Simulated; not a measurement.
Input and output of a single-point calculation on ZrO₂ (rutile) (a PAW code, r2SCAN+SOC). The cell was relaxed with r2SCAN and then strained (isotropic +3.0 % on every length), with the atoms relaxed again with r2SCAN; k points keep the names of the unstrained zone.

Input (YAML):
```yaml
crystal:
  lattice:
    - [5.0138079981, 0.0, 0.0]
    - [0.0, 5.0138079981, 0.0]
    - [0.0, 0.0, 3.3549105233]
  atoms:
    - { symbol: Zr, position: [0.0, 0.0, 0.0] }
    - { symbol: Zr, position: [0.5, 0.5, 0.5] }
    - { symbol: O, position: [0.3081862324, 0.3081862324, 0.0] }
    - { symbol: O, position: [0.1918137676, 0.8081862324, 0.5] }
    - { symbol: O, position: [0.8081862324, 0.1918137676, 0.5] }
    - { symbol: O, position: [0.6918137676, 0.6918137676, 0.0] }
kpoints:
  mp_grid: { grid: [6, 6, 8] }
  band_path:
    path:
      - [0.0, 0.0, 0.0]
      - [0.0, 0.5, 0.0]
      - [0.5, 0.5, 0.0]
      - [0.0, 0.0, 0.5]
      - [0.0, 0.5, 0.5]
      - [0.5, 0.5, 0.5]
    npoints: 1
hamiltonian:
  xc: r2scan
scf:
  occupations: { method: fixed }
  n_extra_bands: 10
magnetization:
  noncollinear: true
  spin_orbit: true
output:
  forces: true
  stress: true
  eigenvalues: true
  write_density: true
  write_potential: true
  elf: true
  volumetric_format: npy
```

Wall time 17 s on 1 × NVIDIA H100 80GB HBM3 with 2 threads of AMD EPYC 7R13 Processor (Zen 3), on a shared host; peak host memory 1.5 GiB.

Abridged output:
```
Pseudopotential: Zr, paw_fr, valence charge 12, recommended cutoff 500 eV (meta_gga)
Pseudopotential: O, paw_fr, valence charge 6, recommended cutoff 500 eV (meta_gga)
Functional definition: r2SCAN
Crystal: 6 atoms, lattice volume = 84.337 Å³
Basis set: ecut = 500 eV, 2121 PW (Γ)
Bands: 58, of which v1, the nominal top of the filled ones, is band 48 counted from 1 (47 counted from 0)
Symmetry: 16 space group operations + 16 with time reversal
Magnetic group: BNS 136.496 (UNI 1156)
k-points: 50 of 288
Magnetization: |M| = 0.0000 μB,  M = (+0.0000, +0.0000, +0.0000) μB
Free energy (F): -10665.537652 eV
Fermi energy:    7.533528 eV
--- Per-component energies (eV) ---
  E_band       = -350.612411
  E_kinetic    = 1360.057142
  E_local      = -2906.788847
  E_nonlocal   = 337.938219
  E_hartree    = 977.412344
  E_xc         = -605.375370
  E_vxc        = -845.493645
  E_paw        = -6567.073530
  E_vpaw       = -303.573085
  E_vtau       = 52.417359
  E_ewald      = -3261.253793
  E_core_change = -0.458115
--- Forces (eV/Å), atoms counted from 1 ---
  atom   1  Zr      0.00000      0.00000      0.00000
  atom   2  Zr      0.00000      0.00000      0.00000
  atom   3  O     -0.00101    -0.00101      0.00000
  atom   4  O       0.00101    -0.00101      0.00000
  atom   5  O     -0.00101      0.00101      0.00000
  atom   6  O       0.00101      0.00101      0.00000
--- Stress (GPa, compression-positive) ---
      -14.253423       0.000000       0.000000
        0.000000     -14.253423       0.000000
        0.000000       0.000000     -19.162552
  P = ⅓ Tr σ = -15.8898 GPa (-158.898 kbar)
--- Band table (eV; the first three rows and the last of 50) ---
  k-point 0: bands = […, 6.7573, 6.7573, 7.0059, 7.0059, 7.0345, 7.0345, 7.5335, 7.5335, 11.3796, 11.3796, 11.5748, 11.5748, 12.0425, 12.0425, …]
  k-point 1: bands = […, 6.3491, 6.3491, 6.8355, 6.8355, 6.8679, 6.8679, 7.4474, 7.4474, 11.7033, 11.7033, 11.7187, 11.7187, 11.9544, 11.9544, …]
  k-point 2: bands = […, 6.3009, 6.3009, 6.4400, 6.4400, 6.5026, 6.5026, 7.1364, 7.1364, 11.8344, 11.8344, 11.9949, 11.9949, 12.3138, 12.3138, …]
  k-point 49: bands = […, 6.6019, 6.6019, 6.6019, 6.6019, 7.0141, 7.0141, 7.0141, 7.0141, 12.0042, 12.0042, 12.0042, 12.0042, 12.7730, 12.7730, …]
```

The rows of the band table are 0: (0, 0, 0) = Γ, 1: (0, 0, 1/8), 2: (0, 0, 1/4), 49: (-1/2, -1/2, -1/2) = A.

Levels at the listed points, from bands.tsv (eV from the Fermi energy, bands near the gap, counted from 0):
```tsv
# k_distance	band_38	band_39	band_40	band_41	band_42	band_43	band_44	band_45	band_46	band_47	band_48	band_49	band_50	band_51	band_52	band_53	band_54	band_55
# fermi_ev = 7.533528
# [0, 0, 0] at k_distance = 0.000000
# [0, 0.5, 0] at k_distance = 0.626588
# [0.5, 0.5, 0] at k_distance = 1.253176
# [0, 0, 0.5] at k_distance = 2.542401
# [0, 0.5, 0.5] at k_distance = 3.168989
# [0.5, 0.5, 0.5] at k_distance = 3.795577
# levels_relative_to = fermi_ev
0.000	-1.509	-1.509	-0.776	-0.776	-0.528	-0.528	-0.499	-0.499	0.000	0.000	3.846	3.846	4.041	4.041	4.509	4.509	4.743	4.743
0.627	-2.429	-2.429	-1.351	-1.351	-1.351	-1.351	-0.589	-0.589	-0.589	-0.589	4.366	4.366	4.366	4.366	5.219	5.219	5.219	5.219
1.253	-1.506	-1.506	-1.106	-1.106	-1.106	-1.106	-0.804	-0.804	-0.804	-0.804	3.888	3.888	3.888	3.888	4.795	4.795	4.795	4.795
2.542	-1.923	-1.923	-1.756	-1.756	-1.756	-1.756	-0.885	-0.885	-0.885	-0.885	4.816	4.816	4.816	4.816	5.147	5.147	5.147	5.147
3.169	-1.632	-1.632	-1.523	-1.523	-1.516	-1.516	-0.841	-0.841	-0.830	-0.830	3.802	3.802	3.827	3.827	5.310	5.310	5.311	5.311
3.796	-1.905	-1.905	-0.932	-0.932	-0.932	-0.932	-0.519	-0.519	-0.519	-0.519	4.471	4.471	4.471	4.471	5.239	5.239	5.239	5.239
```
In order the rows are Γ, X, M, Z, R, A.

Planar averages along the third cell vector, from rho_z.tsv and v_z.tsv (valence density with its augmentation; electrostatic potential energy of an electron, of which only differences have a meaning):
```
z (Å)  ρ (e/Å³)  v_es (eV)
 0.00     0.881       0.22
 0.13     0.843       0.68
 0.27     0.735       1.93
 0.40     0.582       3.71
 0.54     0.430       5.71
 0.67     0.321       7.44
 0.81     0.272       8.13
 0.94     0.288       7.92
 1.07     0.369       6.67
 1.21     0.503       4.70
 1.34     0.662       2.78
 1.48     0.797       1.22
 1.74     0.871       0.34
 1.88     0.797       1.22
 2.01     0.662       2.78
 2.15     0.503       4.70
 2.28     0.369       6.67
 2.42     0.288       7.92
 2.55     0.272       8.13
 2.68     0.321       7.44
 2.82     0.430       5.71
 2.95     0.582       3.71
 3.09     0.735       1.93
 3.22     0.843       0.68
```

With r2SCAN+SOC the valence top lies at Γ and the conduction bottom at R, 3.80 eV higher; the smallest vertical gap, at Γ, is 3.85 eV. The gap is the least over the mesh and the extra points. With the atoms held, the mean pressure is -15.89 GPa (compression positive).

No magnetic order. The prototype was imposed, so other structures may be more stable.
